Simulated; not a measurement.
A relaxed cell of Sb2Se5 is given with its symmetry left out. The cell was found from a proposed guess, not taken from experiment.

Method: DFT PBE, scalar-relativistic, plane waves, PAW. Cutoff 420 eV, Γ-centred mesh, Gaussian smearing, no spin polarisation.

```
CELL_PARAMETERS angstrom
3.97743 0.00000 0.00000
-1.98872 3.44456 0.00000
0.00000 0.00000 15.80885
ATOMIC_POSITIONS crystal
Sb 0.66667 0.33333 0.87755
Sb 0.33333 0.66667 0.12245
Se 0.00000 0.00000 0.43079
Se 0.00000 0.00000 0.56921
Se 0.33333 0.66667 0.77650
Se 0.66667 0.33333 0.22350
Se 0.00000 0.00000 0.00000
```

Energies over the elements count from the elements' standard structures at the same level, with no fitted energy shifts.

(1) What space group does it have?

(2) What is its formation energy per atom?

(3) Is it a metal?

Results:

(1) P-3m1 (No. 164). Conventional cell: a = 3.977 Å, c = 15.809 Å. Sb is surrounded by 3 Se at 2.80 Å and 3 Se at 3.00 Å; Se on a site of symmetry 3m has 1 Se at 2.19 Å; Se on a second site of symmetry 3m has 3 Sb at 2.80 Å; Se on a site of symmetry -3m has 6 Sb at 3.00 Å.

(2) −0.08 eV/atom.

(3) Yes, bands cross the Fermi level on the 12×12×2 mesh.

The last run used a 12×12×2 mesh (in the run's order of axes) for its 7-atom cell and Gaussian smearing of 0.10 eV. No dispersion correction is applied, so the spacing and binding between layers, chains or molecules are poorly described. Spin–orbit coupling, which can matter for Sb, is left out. The reference form of Se is held partly by dispersion forces, which this level lacks. A later test with randomly moved atoms came back to the same energy, though modes that don't fit the test's cell weren't probed. Another cell of the same search, in C2/m, lies 55 meV/atom lower, so this cell isn't the stable form at this level.

Timing: 3 of the runs behind this (PBE cell relaxation; inputs of 7 atoms) needed 14 s to 11 min of wall time each, on one thread of Intel Xeon 6975P-C (Granite Rapids). Launch command: `dft run input.yaml --threads 1 --pin off --max-ram 2560MiB --backend cpu --events-out ev --progress --plain --runs-dir out`. The hosts were shared, so the times are rough. The program was a development build.
